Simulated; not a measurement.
**Formation energy of ScS (rocksalt structure)**

The computed numbers are results of PBE, scalar-relativistic (no spin polarisation) in a plane-wave PAW code at 420 eV, 12×12×12 k-mesh, Gaussian smearing of 0.05 eV; PAW files: the program's generated set soft_2.

The start was a prototype's sites filled with these elements; the Crystallography Open Database holds the compound in this structure.

Symmetry: Fm-3m, No. 225, cubic system. The conventional cell has a = 5.217 Å, b = 5.217 Å, c = 5.217 Å, α = 90.00°, β = 90.00°, γ = 90.00°. Around Sc (site symmetry m-3m) lie 6 S at 2.61 Å. S (site symmetry m-3m) is surrounded by 6 Sc at 2.61 Å. (Neighbours are counted to 15 % beyond the shortest distance.)

The elements were computed in their standard states with the same datasets, cutoff and functional. Absolute energies hang on the potentials; compare differences alone.

Energy of the relaxed cell (2 atoms, smearing extrapolated to zero): -3041.651 eV. Elements, in eV/atom: Sc -2135.809, S -902.059.

**Question.** What is the formation energy?

**Answer.** [-3041.651 − (1 × -2135.809 + 1 × -902.059)] / 2 = -1.89 eV/atom, or -182 kJ per mole of atoms.

The value is for 0 K, without zero-point energy. Uncorrected semilocal values for oxides, chalcogenides and halides often miss by tenths of an eV an atom. A negative value shows stability against the elements alone, not against other compounds or structures.

With 17 valence electrons in the calculation's cell and no magnetic order, the bands, two electrons each, can't all be full or empty: band theory demands a metal. (Only strong correlation, outside this picture, could make a Mott insulator of it.) A formal count (Sc³⁺, S²⁻) leaves 1 electron a formula unit beyond the anions' closed shells. It goes into the bands above the anion p states, which fits the metal found.

Spin polarisation wasn't tried.

The PBE single point behind this (2 atoms in its input) took 4 s on 4 threads of Arm Neoverse V2, with a peak memory of 0.36 GiB. Command: `dft run input.yaml --threads 4 --pin off --max-ram 7168MiB --backend cpu --events-out ev --progress --plain --runs-dir out`. The host was shared with other jobs. The program was a development build.
